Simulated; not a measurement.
# LaTiO3: La on a Ti site + Ti on a La site

Level of theory: r2SCAN, no spin polarisation, scalar-relativistic; plane waves to 500 eV (PAW set soft_2), k-mesh 4×4×4 shifted by half a step.

The relaxed host crystal (no gap at this level of theory):

```xyz
5
Lattice="3.9326 0.0000 0.0000 0.0000 3.9326 0.0000 0.0000 0.0000 3.9326" Properties=species:S:1:pos:R:3 pbc="T T T"
La    0.0000    0.0000    0.0000
Ti    1.9663    1.9663    1.9663
O     0.0000    1.9663    1.9663
O     1.9663    1.9663    0.0000
O     1.9663    0.0000    1.9663
```

Supercell of 20 atoms, rows of the matrix [[-1,1,1],[1,-1,1],[1,1,-1]] times the cell vectors; La on a Ti site at (0.500, 0.500, 0.500); Ti on a La site at (0.000, 1.000, 0.000) in fractions of the cell above. Atoms are relaxed at the host's cell, from a start shaken by 0.03 Å near the defect.

Distances from the La atom (Å), by shell of the perfect crystal:

```
shell  perfect crystal    relaxed, charge 0
  6 O             1.97  2.32 (2.23 to 2.50)
```

The largest move of an atom from its ideal place is 1.0 Å, so the cell rearranged and didn't merely relax.

```
charge  gap of the cell on the mesh (eV)
     0                              0.00
```

No formation energy is given, since most atoms moved, by that rearrangement or by a distortion of the host itself.

Caveats: most atoms moved far, the host may distort by itself; small supercell, so energies and levels can be off by tenths of an eV; one random start near the defect, so other minima are possible; the host has an open 3d shell and was run without spin or U, while such compounds are often magnetic insulators.

Wall time of the runs, where recorded: r2SCAN single point (20 atoms), 3.7 s; r2SCAN cell relaxation (5 atoms), 15 s; r2SCAN relaxation (20 atoms), 22 min. They ran on 8 threads of Arm Neoverse V2. Launch command: `dft run input.yaml --threads 8 --pin off --max-ram 14336MiB --backend cpu --events-out ev --progress --plain --runs-dir out`. The times give a sense of scale, and aren't a controlled comparison. The machines were shared, and the program was a development build.
